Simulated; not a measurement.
Set up this calculation, as the native input.

```
Task                : single point
Functional          : PBE
Potentials or basis : built-in PAW
Cutoff              : 420 eV (not typed: the program's choice for these potentials)
k mesh              : 10 × 10 × 10
Occupations         : fermi-dirac, width 0.05 eV
Spin                : no spin polarisation
```

The system is CoO.

```xyz
2
Lattice="2.5705 0.0000 0.0000 0.0000 2.5705 0.0000 0.0000 0.0000 2.5705" Properties=species:S:1:pos:R:3 pbc="T T T"
Co    0.0000    0.0000    0.0000
O     1.2853    1.2853    1.2853
```

Measurements of this composition are mostly on another form, of space group No. 225.

These files were run (other wordings do the same):

input.yaml

```yaml
crystal:
  lattice:
    - [2.57052631, 0.0, 0.0]
    - [0.0, 2.57052631, 0.0]
    - [0.0, 0.0, 2.57052631]
  atoms:
    - { symbol: Co, position: [0.0, 0.0, 0.0] }
    - { symbol: O, position: [0.5, 0.5, 0.5] }
hamiltonian:
  xc: pbe
  pseudopotentials: { kind: paw }
kpoints:
  mp_grid: { grid: [10, 10, 10] }
scf:
  occupations: { method: fermi_dirac, width: 0.05 }
output:
  forces: true
  stress: true
  eigenvalues: true
```

Potentials or basis: built-in PAW.

Launch:

```sh
$ dft run input.yaml --threads 2 --pin off --max-ram 5632MiB --backend cpu --events-out ev --progress --plain --runs-dir out
```

Results of the run:

The pressure is -3.7 GPa. The band gap on the k mesh is none (metal or under the smearing width).

Caveat: the pressure holds a Pulay correction of +0.8 GPa for the finite cutoff; an odd number of electrons without spin polarisation forces a metal; a magnetic or distorted state may lie lower; the run has no spin polarisation; semilocal functionals often make such compounds metallic where correlation or magnetic order opens a gap, which also shifts bond lengths.

It took 0.38 s on 2 threads of Intel(R) Xeon(R) 6975P-C (Granite Rapids), on a shared host, peak memory 0.34 GiB.
